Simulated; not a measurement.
# Si4PI: competing structures

Level of theory: DFT PBE, scalar-relativistic, plane waves, PAW. All cells share a 420 eV cutoff and Γ-centred k meshes spaced at most about 0.3 Å⁻¹ (about 0.25 or finer for metals, 2π included). No spin polarisation.

Formation energies are uncorrected and refer to the elements' standard structures at the same level. The references include black phosphorus.

These are static total energies at zero pressure. The comparison covers the computed candidates alone. The k mesh leaves some 4 meV/atom of noise in the energy of each metallic cell. No dispersion correction is applied, so the spacing and binding between layers, chains or molecules are poorly described (P4/mmm at 19.6 Å³/atom, P6/mmm), and this can change margins and order among such cells. These runs have no spin–orbit coupling, which can matter for I. The reference forms of I and P are held partly by dispersion forces, which this level lacks.

Invented guesses were relaxed alike, and ends that match in structure were merged. ΔE counts from the first row. Coordination counts P or Si atoms around I (for each partner element, those within 1.25 times its shortest distance or 1.15 times the sum of covalent radii, where it is the nearest in units of that sum or under 1.3; a plus sign parts groups by distance over the sum of covalent radii; the shortest distance is added where it exceeds 1.18 times the sum of covalent radii). The ends were matched against large subsets of the Crystallography Open Database and the Materials Project, so a missing match doesn't prove that a structure is unreported.

| # | reached from | type and space group | atoms | Å³/atom | coordination | ΔE (meV/atom) | gap on mesh (eV) | in databases |
| --- | --- | --- | --- | --- | --- | --- | --- | --- |
| 1 | Na4TeSe type (P4/mmm) | P4/mmm (No. 123) | 6 | 20.2 | I 8 from 3.5 Å | 0 | 0.00 | no match |
| 2 | TmAlNi4 type (P-6m2) | P-6m2 (No. 187) | 6 | 19.2 | I 15 from 3.6 Å | 59 | 0.00 | no match |
| 3 | Si4MoW type (P4/mmm) | P4/mmm (No. 123) | 6 | 19.6 | I 10 from 3.6 Å | 59 | 0.00 | no match |
| 4 | YbInCu4 type (F-43m) | F-43m (No. 216) | 6 | 18.3 | I 12 from 3.2 Å | 446 | 0.00 | no match |
| 5 | random cell | P6/mmm (No. 191) | 6 | 40.7 | I 6+2 | 998 | 0.00 | no match |

The lowest: Space group P4/mmm (No. 123), tetragonal, a = 3.502 Å, c = 9.889 Å. Around Si lie 4 Si at 2.48 Å, 2 P at 2.63 Å and 2 I at 3.45 Å; around P lie 8 Si at 2.63 Å; around I lie 8 Si at 3.45 Å and 4 I at 3.50 Å. Its energy over the elements is +0.43 eV/atom. It can't be a ground state, since the elements alone are lower. An observed structure of this formula, if there is one, may be missing.

```
Si P I
1.0
     3.50156    0.00000    0.00000
     0.00000    3.50156    0.00000
     0.00000    0.00000    9.88941
Si P I
4 1 1
Cartesian
  1.7508 0.0000 7.9214
  0.0000 1.7508 1.9681
  1.7508 0.0000 1.9681
  0.0000 1.7508 7.9214
  0.0000 0.0000 0.0000
  1.7508 1.7508 4.9447
```

The second: Space group P-6m2 (No. 187), hexagonal, a = 6.214 Å, c = 3.450 Å. Si on a site of symmetry -6m2 has 6 Si at 2.50 Å, 2 Si at 3.45 Å, 3 I at 3.59 Å and 3 P at 3.59 Å; Si on a site of symmetry mm2 has 2 P at 2.47 Å, 2 Si at 2.50 Å, 4 Si at 3.07–3.14 Å, 2 Si at 3.45 Å and 4 I at 3.55 Å; around P lie 6 Si at 2.47 Å, 2 P at 3.45 Å, 3 Si at 3.59 Å and 3 I at 3.59 Å; around I lie 2 I at 3.45 Å, 15 Si at 3.55–3.59 Å and 3 P at 3.59 Å. The shortest distance is 2.48 Å (Si–Si) in the first and 2.47 Å (Si–P) in the second. The first holds Si–Si nets (shortest 2.48 Å); the second holds Si–Si chains (shortest 2.50 Å). Cells relaxed within their symmetry can be saddle points.

```
CELL_PARAMETERS angstrom
6.21429 0.00000 0.00000
-3.10714 5.38173 0.00000
0.00000 0.00000 3.44999
ATOMIC_POSITIONS crystal
Si 0.33333 0.66667 0.00000
Si 0.67025 0.83512 0.50000
Si 0.16488 0.83512 0.50000
Si 0.16488 0.32975 0.50000
P 0.00000 0.00000 0.00000
I 0.66667 0.33333 0.00000
```

Some structure types and database cells were kept out of the candidates from the start, so a known form may be missing.
